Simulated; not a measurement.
Level of theory: DFT PBE, scalar-relativistic, plane waves, PAW. All cells share a 420 eV cutoff and Γ-centred k meshes spaced at most about 0.3 Å⁻¹ (about 0.25 or finer for metals, 2π included). No spin polarisation.

Temperature and zero-point effects are left out.

Two relaxed structures of Si₄GePt:

A.

Space group Cmmm (No. 65). a = 5.863 Å, b = 8.685 Å, c = 4.016 Å, α = 90.00°, β = 90.00°, γ = 90.00°
```json
{"atom": "Si", "site": "4i", "symmetry": "m2m", "x": "0.5000", "y": "0.1885", "z": "0.0000"}
{"atom": "Si", "site": "4f", "symmetry": "..2/m", "x": "0.2500", "y": "0.7500", "z": "0.5000"}
{"atom": "Ge", "site": "2a", "symmetry": "mmm", "x": "0.0000", "y": "0.0000", "z": "0.0000"}
{"atom": "Pt", "site": "2c", "symmetry": "mmm", "x": "0.5000", "y": "0.0000", "z": "0.5000"}
```

B.

Space group P-6m2 (No. 187). a = 3.605 Å, b = 3.605 Å, c = 8.887 Å, α = 90.00°, β = 90.00°, γ = 120.00°
| atom | site | symmetry | x | y | z |
| --- | --- | --- | --- | --- | --- |
| Si | 2h | 3m. | 0.3333 | 0.6667 | 0.6692 |
| Si | 2g | 3m. | 0.0000 | 0.0000 | 0.8419 |
| Ge | 1f | -6m2 | 0.6667 | 0.3333 | 0.5000 |
| Pt | 1e | -6m2 | 0.6667 | 0.3333 | 0.0000 |

Question: Which is lower in energy, and by how much?

Answer: B is lower, by 242 meV/atom. A has space group Cmmm (No. 65), 17.0 Å³/atom and no gap on its mesh; B has space group P-6m2 (No. 187), 16.7 Å³/atom and no gap. Counting Pt or Si atoms around Ge (for each partner element, those within 1.25 times its shortest distance or 1.15 times the sum of covalent radii, where it is the nearest in units of that sum or under 1.3; a plus sign parts groups by distance over the sum of covalent radii), A has Ge 2+12 and B has Ge 6. A holds Si–Si nets (shortest 2.54 Å); in B the shortest Si–Si distance is 2.59 Å, near bonding range too. Even the lower one lies +0.10 eV/atom against the reference forms of the elements (uncorrected), so neither is stable at this level. In A, Si on a site of symmetry m2m has 4 Si at 2.54 Å, 2 Pt at 2.59 Å and 1 Ge at 2.71 Å; Ge has 2 Si at 2.71 Å and 12 Si at 3.30–3.36 Å; Pt is surrounded by 8 Si at 2.59–2.62 Å; 1 more site not described. In B, Si on its first site is surrounded by 3 Ge at 2.57 Å, 3 Si at 2.59 Å and 1 Si at 3.01 Å; around Ge lie 6 Si at 2.57 Å; Pt has 6 Si at 2.51 Å; 1 more site not described. Both come from invented guesses.

Spin–orbit coupling, which can matter for Pt, is left out. Cells relaxed within their symmetry can be saddle points.
